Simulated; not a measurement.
All numbers below come from DFT PBE, scalar-relativistic, plane waves, PAW. Settings: cutoff 420 eV, Γ-centred meshes spaced at most about 0.3 Å⁻¹, and about 0.25 Å⁻¹ or finer for metals (2π included), Gaussian smearing. No spin polarisation.

All energies are static (0 K, no zero-point motion).

Two forms of ZrNb₂B₄ were relaxed alike.

1. Space group R-3m (No. 166), trigonal, a = 3.123 Å, c = 27.912 Å. Zr is surrounded by 12 B at 2.54–2.56 Å, 6 Zr at 3.12 Å and 2 Nb at 3.41 Å; around Nb lie 6 B at 2.40–2.42 Å, 9 Nb at 3.08–3.12 Å and 1 Zr at 3.41 Å; B on its first site is surrounded by 3 B at 1.80 Å, 3 Nb at 2.42 Å and 3 Zr at 2.54 Å; B on its second site has 3 B at 1.80 Å, 3 Nb at 2.40 Å and 3 Zr at 2.56 Å.

2. Space group Imm2 (No. 44), orthorhombic, a = 3.165 Å, b = 3.381 Å, c = 14.425 Å. Around Zr lie 6 B at 2.47–2.48 Å, 1 B at 2.65 Å, 6 Nb at 3.02–3.13 Å and 2 Zr at 3.17 Å; Nb on its first site is surrounded by 6 B at 2.37–2.42 Å, 1 B at 2.83 Å, 4 Zr at 3.02 Å and 4 Nb at 3.02–3.17 Å; Nb on its second site has 12 B at 2.48–2.51 Å, 4 Nb at 3.02–3.17 Å and 2 Zr at 3.13 Å; B on its first site is surrounded by 3 B at 1.81–1.85 Å and 6 Nb at 2.37–2.49 Å; B on its second site is surrounded by 3 B at 1.81–1.82 Å, 2 Zr at 2.47 Å and 4 Nb at 2.49 Å; 2 more sites not described.

**Question.** Which is lower in energy, and by how much?

**Answer.** Cell 2 is lower, by 24 meV/atom. Cell 1 has space group R-3m (No. 166), 11.2 Å³/atom and no gap on its mesh; cell 2 has space group Imm2 (No. 44), 11.0 Å³/atom and no gap. Counting B atoms around Nb and Zr (those within 1.25 times the shortest such distance or 1.15 times the sum of covalent radii, 1.27 where that leaves under three; a plus sign parts nearer from farther groups; a slash parts the counts of unlike sites), cell 1 has Zr 12, Nb 6 and cell 2 has Zr 7, Nb 6+1/12. Cell 1 holds B–B nets (shortest 1.80 Å); cell 2 holds B–B chains (shortest 1.81 Å). Both come from invented guesses. The lowest form computed isn't among them: it has space group Immm (No. 71), 11.0 Å³/atom and lies 68 meV/atom below the best shown.

The k mesh leaves some 4 meV/atom of noise in the energy of each metallic cell. Cells relaxed within their symmetry can be saddle points. Some types were kept out of the candidates beforehand, so the set may lack a known form.
